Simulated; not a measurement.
## ScSi: convergence with xc grid

Input of the first run (xc grid 1); the others differ in this setting and in those tied to it:

File input.yaml:

```yaml
crystal:
  lattice:
    - [1.73831156, 1.00361465, 3.76842455]
    - [-1.73831156, 1.00361465, 3.76842455]
    - [0.0, -2.00722929, 3.76842455]
  atoms:
    - { symbol: Sc, position: [0.493363, 0.504451, 0.488885] }
    - { symbol: Si, position: [-0.022717, 0.009807, 0.014952] }
hamiltonian:
  xc: r2scan
  pseudopotentials: { kind: paw }
kpoints:
  mp_grid: { grid: [7, 7, 7] }
scf:
  occupations: { method: cold, width: 0.1 }
output:
  forces: true
  stress: true
  eigenvalues: true
basis:
  xc_grid: 1
```

Potentials or basis: built-in PAW.

The run is started by

```sh
$ dft run input.yaml --threads 2 --pin off --max-ram 5632MiB --backend cpu --events-out ev --progress --plain --runs-dir out
```

The cell isn't the ideal one: atoms moved at random, drawn with an rms of 0.05 Å.

The cell was built by a generator and needn't be a form met in nature.

Hardware: 2 threads of Arm Neoverse V2, on a shared host.

```csv
xc grid,"energy less the tightest run, at zero smearing (meV/atom)",largest force (eV/Å),SCF cycles,CPU time (s),peak memory (GiB)
1,0.10,0.659,7,15,0.42
2,-0.01,0.657,7,16,0.44
3,0.00,0.657,7,16,0.48
4,0.00,0.657,7,18,0.56
5,0.00,0.657,7,20,0.68
```

Against the tightest run, the energy stays within 1 meV/atom from 1 on; the largest force stays within 0.005 eV/Å from 1 on. The tightest run that finished is the yardstick and may itself not be fully converged.

Caveat, for the tightest run too: the PAW data sets come from PBE, with cores solved anew for the run's functional, which leaves a small shift of forces and pressure.
